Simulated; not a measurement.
Guessed and relaxed cells of Zr2Si

The cell of Zr2Si is invented: random cell by space group and Wyckoff sites (Fm-3m, No. 225). The dimensions are guesses.

POSCAR.start

```
Zr Si
1.0
     0.00000    3.01759    3.01759
     3.01759    0.00000    3.01759
     3.01759    3.01759    0.00000
Zr Si
2 1
Cartesian
  4.5264 4.5264 4.5264
  1.5088 1.5088 1.5088
  0.0000 0.0000 0.0000
```

These are results of DFT PBE, scalar-relativistic, plane waves, PAW, not measurements. Cutoff 420 eV, Gaussian smearing, Γ-centred meshes. Cell and atoms relax first on a coarse mesh and then on a finer one. In between, the cell is made exact in the group found at 0.06 Å. In metals the finer mesh still leaves noise of several meV/atom or more. The steps can't lower the symmetry of their start. No spin polarisation in the relaxation; trial moments died out in a coarse test.

POSCAR.end

```
Zr Si
1.0
     0.00000    3.18858    3.18858
     3.18858    0.00000    3.18858
     3.18858    3.18858    0.00000
Zr Si
2 1
Direct
  0.75000 0.75000 0.75000
  0.25000 0.25000 0.25000
  0.00000 0.00000 0.00000
```

The symmetry stays Fm-3m (No. 225). The end has the anti-fluorite type. The volume per atom grows by 18.0 %, from 18.3 to 21.6 Å³. The shortest distance goes from 2.61 Å (Zr–Si) to 2.76 Å (Zr–Si). The energy falls by about 0.22 eV/atom (the start's value is from the coarse mesh).

```json
{
  "Volume per atom": "21.61 Å³",
  "Density": "5.39 g/cm³",
  "Formation energy": "−0.43 eV/atom",
  "Gap on the 12×12×12 mesh of the 3-atom cell": "0 eV (a metal)"
}
```

The zero of energy is the elements' standard structures at the same level; no fitted shifts are applied. It lies below the elements, which doesn't yet make it stable against other compounds or structures.

The last run used Gaussian smearing of 0.10 eV. A structure relaxed within its symmetry needn't be a true minimum. In all, the 3 runs took 17 s on 1 thread of Intel(R) Xeon(R) Platinum 8488C (Sapphire Rapids) (shared host).
